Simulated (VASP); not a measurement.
Fe:

```
Fe
1.0
     1.36150    0.78606    1.75815
    -1.36150    0.78606    1.75815
     0.00000   -1.57213    1.75815
Fe
1
Cartesian
  0.0000 0.0000 0.0000
```

The cell was built by a generator and needn't be a form met in nature.

- Program: VASP 6.6.1
- Task: relaxation of cell and atoms
- Functional: r2SCAN
- Potentials or basis: VASP PAW PBE potentials, release 64 (Fe)
- Cutoff: 600 eV
- k mesh: 9 × 9 × 9
- Occupations: gaussian, width 0.1 eV
- Spin: collinear spin, typed start
- Starting moments: [2.98] μB

At the start: pressure 19.0 GPa; volume 11.29 Å³/atom.

How do energy, volume and symmetry change on relaxing?

Over 12 steps the energy falls by 189.1 meV/atom and the volume is 12.20 Å³/atom (+8.1 %); space group Fm-3m (No. 225, to 0.05 Å); moment 2.86 μB per cell.

The path:
```
step  energy change (eV)  largest force (eV/Å)  pressure (GPa)  volume (Å³)
   1              0.0000                0.0000           18.98        11.29
   2             -0.0770                0.0000          -13.69        13.56
   3             -0.1192                0.0000           -5.39        12.56
   4             -0.1577                0.0000           -1.01        12.14
   5             -0.1629                0.0000            1.93        11.95
   6             -0.1635                0.0000           10.50        11.56
   7             -0.1655                0.0000            6.11        11.78
   8             -0.1658                0.0000            8.38        11.67
   9             -0.1833                0.0000            5.71        11.87
  10             -0.1836                0.0000            5.17        11.90
  11             -0.1890                0.0000            0.54        12.17
  12             -0.1891                0.0000            0.01        12.20
```

Final structure:
```
Fe
1.0
     1.29235    0.74614    2.10906
    -1.29235    0.74614    2.10906
     0.00000   -1.49228    2.10906
Fe
1
Direct
  0.00000 0.00000 0.00000
```

Caveat: the PAW data sets were made with another functional, which shifts forces and pressure a little.

The r2SCAN cell relaxation behind this needed 5.6 min (wall time) on one MPI rank of Intel Xeon 6975P-C (Granite Rapids). The command was `mpirun -np 1 vasp_std > vasp.out`. The host was shared with other jobs.
